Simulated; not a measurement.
Theory: DFT PBE, scalar-relativistic, plane waves, PAW. Settings: cutoff 420 eV, Γ-centred meshes spaced at most about 0.3 Å⁻¹, and about 0.25 Å⁻¹ or finer for metals (2π included), Gaussian smearing. No spin polarisation.

All energies are static (0 K, no zero-point motion).

Task: Order these relaxed structures of Ga₆GeTe by energy, lowest first, with the energy over the lowest of them.
A.

Space group P1 (No. 1). a = 5.271 Å, b = 6.299 Å, c = 6.492 Å, α = 92.14°, β = 112.40°, γ = 114.70°
| atom | site | symmetry | x | y | z |
| --- | --- | --- | --- | --- | --- |
| Ga | 1a | 1 | 0.2271 | 0.4551 | 0.9835 |
| Ga | 1a | 1 | 0.5601 | 0.9496 | 0.2030 |
| Ga | 1a | 1 | 0.6638 | 0.7627 | 0.5559 |
| Ga | 1a | 1 | 0.4195 | 0.0493 | 0.7964 |
| Ga | 1a | 1 | 0.3473 | 0.2380 | 0.4436 |
| Ga | 1a | 1 | 0.7877 | 0.5448 | 0.0172 |
| Ge | 1a | 1 | 0.9889 | 0.0000 | 0.9998 |
| Te | 1a | 1 | 0.0056 | 0.5004 | 0.5006 |

B.

Space group P-6m2 (No. 187). a = 6.127 Å, b = 6.127 Å, c = 5.266 Å, α = 90.00°, β = 90.00°, γ = 120.00°
```json
{"atom": "Ga", "site": "3k", "symmetry": "mm2", "x": "0.3292", "y": "0.1646", "z": "0.5000"}
{"atom": "Ga", "site": "3j", "symmetry": "mm2", "x": "0.9948", "y": "0.4974", "z": "0.0000"}
{"atom": "Ge", "site": "1a", "symmetry": "-6m2", "x": "0.0000", "y": "0.0000", "z": "0.0000"}
{"atom": "Te", "site": "1d", "symmetry": "-6m2", "x": "0.3333", "y": "0.6667", "z": "0.5000"}
```

C.

Space group P4/mmm (No. 123). a = 4.335 Å, b = 4.335 Å, c = 9.069 Å, α = 90.00°, β = 90.00°, γ = 90.00°
| atom | site | symmetry | x | y | z |
| --- | --- | --- | --- | --- | --- |
| Ga | 4i | 2mm. | 0.0000 | 0.5000 | 0.2280 |
| Ga | 1c | 4/mmm | 0.5000 | 0.5000 | 0.0000 |
| Ga | 1d | 4/mmm | 0.5000 | 0.5000 | 0.5000 |
| Ge | 1a | 4/mmm | 0.0000 | 0.0000 | 0.0000 |
| Te | 1b | 4/mmm | 0.0000 | 0.0000 | 0.5000 |

Result: A (0 meV/atom), C (33 meV/atom), B (59 meV/atom). Counting Ga atoms around Ge and Te (those within 1.25 times the shortest such distance or 1.15 times the sum of covalent radii, 1.27 where that leaves under three; the shortest distance is added where it exceeds 1.18 times the sum of covalent radii): A has Ge 8, Te 8; C has Ge 12 from 3.0 Å, Te 12; B has Ge 12 from 3.1 Å, Te 12. Origin: A, invented, then shaken at random and relaxed again; B and C, invented. Even the lowest of the cells shown lies +0.03 eV/atom against the elements.

For metals, differences of a few meV/atom aren't resolved. Spin–orbit coupling, which can matter for Te, is left out. Cells relaxed within their symmetry can be saddle points. Some types were kept out of the candidates beforehand, so the set may lack a known form.
